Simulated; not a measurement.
YSb: relaxed-ion elastic tensor

The calculation used DFT PBE+D3(BJ), scalar-relativistic, plane waves, PAW. Plane waves to 420 eV; Γ-centred k mesh 12×12×12; Fermi-Dirac smearing of 0.15 eV. No spin polarisation.

The cell is fixed (symmetry leaves no force on the atoms) and stands under -0.3 GPa:
```xyz
2
Lattice="3.7519 0.0000 0.0000 0.0000 3.7519 0.0000 0.0000 0.0000 3.7519" Properties=species:S:1:pos:R:3 pbc="T T T"
Y     0.0000    0.0000    0.0000
Sb    1.8760    1.8760    1.8760
```

The cell is the ideal cubic caesium chloride prototype; whether it is the stable structure of this composition wasn't checked. In a metal, frequencies and elastic constants depend on the k mesh and the smearing, soft modes and shear constants most.

Task: Give the relaxed-ion elastic constants (GPa, Voigt order xx yy zz yz xz xy, on the axes of the cell above).

Result:
```
 60.3  70.8  70.8   0.0   0.0   0.0
 70.8  60.3  70.8   0.0   0.0   0.0
 70.8  70.8  60.3   0.0   0.0   0.0
  0.0   0.0   0.0 -23.9   0.0   0.0
  0.0   0.0   0.0   0.0 -23.9   0.0
  0.0   0.0   0.0   0.0   0.0 -23.9
```

Task: Is the crystal stable against homogeneous strain?

Result: No: the tensor has an eigenvalue of -23.9 GPa, so some strain lowers the energy.

Cost: 1 run of about 1.6 core-minutes, on Arm Neoverse V2 (shared hosts).